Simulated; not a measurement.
**Cu3Ru: from a trial structure to a relaxed crystal**

Computed with an electronic-structure code, DFT r2SCAN, scalar-relativistic, plane waves, PAW. Cutoff 500 eV, Γ-centred k mesh, Gaussian smearing, no spin polarisation in the final step.

Cu3Ru was placed on the BiF3 (D0_3) structure type (Fm-3m, No. 225), with Ru in place of Bi, Cu in place of F, at a guessed volume.

```xyz
4
Lattice="0.0000 3.0831 3.0831 3.0831 0.0000 3.0831 3.0831 3.0831 0.0000" Properties=species:S:1:pos:R:3 pbc="T T T"
Cu    3.0831    3.0831    3.0831
Cu    1.5415    1.5415    1.5415
Cu    4.6246    4.6246    4.6246
Ru    0.0000    0.0000    0.0000
```

Cell and atoms relax at zero pressure; the relaxation can't lower the symmetry of the start. After a coarse first stage the cell is made exact in the group found at 0.06 Å.

The zero of energy is the elements' standard structures at the same level; no fitted shifts are applied.

Task: What does it relax into?

Result: It keeps Fm-3m (No. 225). The result has the BiF3 (D0_3) structure. Conventional cell: a = 5.799 Å. Cu on Wyckoff site b (1 atom of the primitive cell) is coordinated by 8 Cu at 2.51 Å and 6 Ru at 2.90 Å; Cu on Wyckoff site c (2 atoms of the primitive cell) is coordinated by 4 Cu at 2.51 Å, 4 Ru at 2.51 Å and 6 Cu at 2.90 Å; Ru has 8 Cu at 2.51 Å and 6 Cu at 2.90 Å.

Space group Fm-3m (No. 225). a = 5.799 Å, b = 5.799 Å, c = 5.799 Å, α = 90.00°, β = 90.00°, γ = 90.00°
| atom | site | symmetry | x | y | z |
| --- | --- | --- | --- | --- | --- |
| Cu | 4b | m-3m | 0.5000 | 0.0000 | 0.0000 |
| Cu | 8c | -43m | 0.2500 | 0.7500 | 0.7500 |
| Ru | 4a | m-3m | 0.0000 | 0.0000 | 0.0000 |

Task: What are its volume, energy, density and gap?

Result: The volume per atom is 12.19 Å³, the density is 9.94 g/cm³ and the energy over the elements is 0.35 eV/atom. The gap on the 14×14×14 mesh is 0 eV (a metal).

The final run used a 14×14×14 mesh on its 4-atom cell and 0.10 eV smearing. The k mesh leaves about 4 meV/atom of noise in metals. A structure relaxed within its symmetry needn't be a true minimum.

Cost: 3 runs of about 3.3 core-minutes in all, on Arm Neoverse V1 (shared hosts).